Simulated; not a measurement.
Method: DFT PBE, scalar-relativistic, plane waves, PAW. Cutoff 420 eV, Γ-centred meshes of about 0.25 Å⁻¹ or finer for metals and 0.3 Å⁻¹ for insulators (2π included), Gaussian smearing. No spin polarisation.

Structures of Nb₄Al₂F, relaxed with PBE:

A.

```
Al Nb F
1.0
     2.89703    0.00000    0.00000
    -1.44851    2.50890    0.00000
     0.00000    0.00000   15.67991
Al Nb F
2 4 1
Direct
  0.33333 0.66667 0.73178
  0.66667 0.33333 0.26822
  0.66667 0.33333 0.87728
  0.33333 0.66667 0.12272
  0.66667 0.33333 0.58245
  0.33333 0.66667 0.41755
  0.00000 0.00000 0.00000
```

B.

```
Al Nb F
1.0
     2.88218    0.00000    0.00000
    -1.44109    2.49604    0.00000
     0.00000    0.00000   15.90283
Al Nb F
2 4 1
Direct
  0.00000 0.00000 0.26626
  0.00000 0.00000 0.73374
  0.33333 0.66667 0.12157
  0.66667 0.33333 0.87843
  0.33333 0.66667 0.58183
  0.66667 0.33333 0.41817
  0.00000 0.00000 0.00000
```

With PBE the energies per atom relative to A are: B +80 meV.

Question: What do the differences become with r2SCAN (500 eV) at these PBE geometries?

Answer: The order stays A < B.

```json
{"cell": "A", "group": "P-3m1", "coarse PBE screen (meV/atom, to 10)": "0", "PBE, fine mesh (meV/atom)": "0", "r2SCAN at the PBE cell (meV/atom)": "0", "r2SCAN pressure (GPa)": "-2.1", "gap PBE (eV)": "0.00", "gap r2SCAN (eV)": "0.00"}
{"cell": "B", "group": "P-3m1", "coarse PBE screen (meV/atom, to 10)": "80", "PBE, fine mesh (meV/atom)": "80", "r2SCAN at the PBE cell (meV/atom)": "84", "r2SCAN pressure (GPa)": "-2.1", "gap PBE (eV)": "0.00", "gap r2SCAN (eV)": "0.00"}
```

Energies count from A, gaps are read on the mesh, and pressure is positive in compression.

A magnetic state wasn't ruled out in cells without spin, among them P-3m1 at 16.3 Å³/atom. With atoms moved at random, B (by 225 meV/atom) fell into a lower structure. A had no clear such test and can be a saddle point.

Wall-clock times with 7 atoms in the input, where recorded: r2SCAN single point (2 runs), 8.4 to 8.5 s each; PBE cell relaxation (2 runs), 21 to 23 s each. They ran on one thread of AMD EPYC 9R45 (Zen 5). Launch command: `dft run input.yaml --threads 1 --pin off --max-ram 2560MiB --backend cpu --events-out ev --progress --plain --runs-dir out`. Each time covers all that its run computed. The hosts were shared, and the program was a development build.
